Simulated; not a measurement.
Computed with DFT PBE, scalar-relativistic, plane waves, PAW. Cutoff 420 eV, Γ-centred meshes of about 0.25 Å⁻¹ or finer for metals and 0.3 Å⁻¹ for insulators (2π included), Gaussian smearing. No spin polarisation.

These relaxed cells of Cd₂TeO both derive from the zinc-blende structure, more or less distorted, and differ in how Te and O are arranged on its sites.

Cell 1.

```
CELL_PARAMETERS angstrom
4.19233 0.00000 0.00000
0.00000 4.19233 0.00000
0.00000 0.00000 5.66530
ATOMIC_POSITIONS crystal
Cd 0.50000 0.00000 0.66951
Cd 0.00000 0.50000 0.33049
Te 0.00000 0.00000 0.00000
O 0.50000 0.50000 0.50000
```

Cell 2.

```
CELL_PARAMETERS angstrom
-2.94178 2.94178 5.67874
2.94178 -2.94178 5.67874
2.94178 2.94178 -5.67874
ATOMIC_POSITIONS crystal
Cd 0.21555 0.12500 0.59055
Cd 0.53445 0.62500 0.40945
Cd 0.87500 0.46555 0.09055
Cd 0.37500 0.78445 0.90945
Te 0.00000 0.00000 0.00000
Te 0.75000 0.25000 0.50000
O 0.50000 0.50000 0.00000
O 0.25000 0.75000 0.50000
```

Task: Which of the two orders is favoured, and by what margin per atom?

Result: Cell 2 (I-42d) is lower; cell 1 (P-4m2) lies 92 meV/atom higher. Cell 2, 24.6 Å³/atom, no gap on its mesh: around Cd lie 2 O at 2.25 Å and 2 Te at 2.86 Å; around Te lie 4 Cd at 2.86 Å; O has 4 Cd at 2.25 Å. Cell 1, 24.9 Å³/atom, no gap on its mesh: Cd has 2 O at 2.31 Å and 2 Te at 2.81 Å; Te is surrounded by 4 Cd at 2.81 Å; O has 4 Cd at 2.31 Å. Another cell of the search lies lower still, by 25 meV/atom.

Spin–orbit coupling, which can matter for Te, is left out. The zero gap of P-4m2, I-42d may come from the functional, which often closes small gaps. With atoms moved at random, cell 2 came back. Cell 1 had no clear such test and can be a saddle point. Other orderings may lie lower.

Timing: 3 of the runs behind this (PBE cell relaxation; inputs of 4 to 16 atoms) took 81 s to 9.1 min of wall time each, on one thread of Intel Xeon at 2.7 GHz. Launch command: `dft run input.yaml --threads 1 --pin off --max-ram 2560MiB --backend cpu --events-out ev --progress --plain --runs-dir out`. The hosts were shared, so the times are rough. The program was a development build.
